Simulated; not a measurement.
This guess for FeCoC₆N₆ is about to be relaxed.

```cif
data_structure
_symmetry_space_group_name_H-M 'P 1'
_symmetry_Int_Tables_number 1
_cell_length_a 7.2365
_cell_length_b 7.2365
_cell_length_c 7.2365
_cell_angle_alpha 60.000
_cell_angle_beta 60.000
_cell_angle_gamma 60.000
_cell_volume 267.96
loop_
_atom_site_label
_atom_site_type_symbol
_atom_site_fract_x
_atom_site_fract_y
_atom_site_fract_z
_atom_site_occupancy
Fe1 Fe 0.50000 0.50000 0.50000 1
Co1 Co 0.00000 0.00000 0.00000 1
C1 C 0.81268 0.18732 0.18732 1
C2 C 0.18732 0.81268 0.18732 1
C3 C 0.18732 0.18732 0.81268 1
C4 C 0.18732 0.81268 0.81268 1
C5 C 0.81268 0.18732 0.81268 1
C6 C 0.81268 0.81268 0.18732 1
N1 N 0.69836 0.30164 0.30164 1
N2 N 0.30164 0.69836 0.30164 1
N3 N 0.30164 0.30164 0.69836 1
N4 N 0.30164 0.69836 0.69836 1
N5 N 0.69836 0.30164 0.69836 1
N6 N 0.69836 0.69836 0.30164 1
```

The calculation used DFT PBE, scalar-relativistic, plane waves, PAW. Cutoff 420 eV, Gaussian smearing, Γ-centred meshes. Cell and atoms relax first on a coarse mesh and then on a converged one. In between, the cell is made exact in the group found at 0.06 Å. The steps can't lower the symmetry of their start. Collinear spin, starting moments Fe 4.0; Co 3.0 μB.

A guess keeps its type if space group and coordination stay and the shape of the cell changes little (axis ratios within about 15 %, angles within 6°); the volume may change.

Problem. Does it keep its structure type, or change into something else?

Solution. It keeps its type. The symmetry stays Fm-3m (No. 225). The volume per atom shrinks by 0.6 %, from 19.1 to 19.0 Å³. The shortest distance stays 1.17 Å (C–N). Counting neighbours within 15 % of an atom's shortest distance, the start has C 1, Co 6, Fe 6, N 1 and the end C 1, Co 6, Fe 6, N 1.

Formation energies are uncorrected and refer to the elements' standard structures at the same level (N₂ as a molecule).

Problem. At what energy does it end?

Solution. +0.369 eV/atom. It can't be a ground state, since the elements alone are lower.

The last run used collinear spin, a 6×6×6 mesh for its 14-atom cell and Gaussian smearing of 0.02 eV. The reference form of C is held partly by dispersion forces, which this level lacks. Another magnetic order may lie lower. Symmetry constrained the relaxation, so the result can be a saddle point.

Wall-clock times with 14 atoms in the input, where recorded: PBE single point, 69 s; PBE cell relaxation (2 runs), 2.9 to 3.8 min each. They ran on one thread of Intel Xeon at 2.5 GHz (Skylake/Cascade Lake). Launch command: `dft run input.yaml --threads 1 --pin off --max-ram 2560MiB --backend cpu --events-out ev --progress --plain --runs-dir out`. Each time covers all that its run computed. The hosts were shared, and the program was a development build.
